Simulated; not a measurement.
# Relaxing PdC

Level of theory: DFT PBE, scalar-relativistic, plane waves, PAW. Cutoff 420 eV, Γ-centred k mesh, Gaussian smearing, no spin polarisation in the final step.

PdC was placed on the CuAu (L1_0) structure type (P4/mmm, No. 123), with Pd in place of Cu, C in place of Au, at a guessed volume.

```
CELL_PARAMETERS angstrom
2.59238 0.00000 0.00000
0.00000 2.59238 0.00000
0.00000 0.00000 3.39786
ATOMIC_POSITIONS crystal
Pd 0.50000 0.50000 0.50000
C 0.00000 0.00000 0.00000
```

Cell and atoms relax at zero pressure; the relaxation can't lower the symmetry of the start.

Energies over the elements count from the elements' standard structures at the same level, with no empirical corrections.

(1) Describe the relaxed structure.

(2) What are its volume, energy, density and gap?

Results:

(1) It ends in Pm-3m (No. 221). The result has the caesium chloride structure. Conventional cell: a = 2.772 Å. Around Pd lie 8 C at 2.40 Å and 6 Pd at 2.77 Å; C is coordinated by 8 Pd at 2.40 Å and 6 C at 2.77 Å.

```
Pd C
1.0
     2.77172    0.00000    0.00000
     0.00000    2.77172    0.00000
     0.00000    0.00000    2.77172
Pd C
1 1
Direct
  0.50000 0.50000 0.50000
  0.00000 0.00000 0.00000
```

(2) The volume per atom is 10.65 Å³. The density is 9.24 g/cm³ and the energy over the elements is 1.83 eV/atom. The gap on the 20×20×20 mesh is 0 eV (a metal).

The final run used a 20×20×20 mesh on its 2-atom cell and 0.10 eV smearing. For metals, differences of a few meV/atom aren't resolved. A later test with randomly moved atoms lowered the energy by 632 meV/atom on a coarse mesh, so it isn't stable against such moves and is likely a saddle point held by symmetry.

Cost: 5 runs of about 11 core-minutes in all, on Intel Xeon 6975P-C (Granite Rapids) (shared hosts).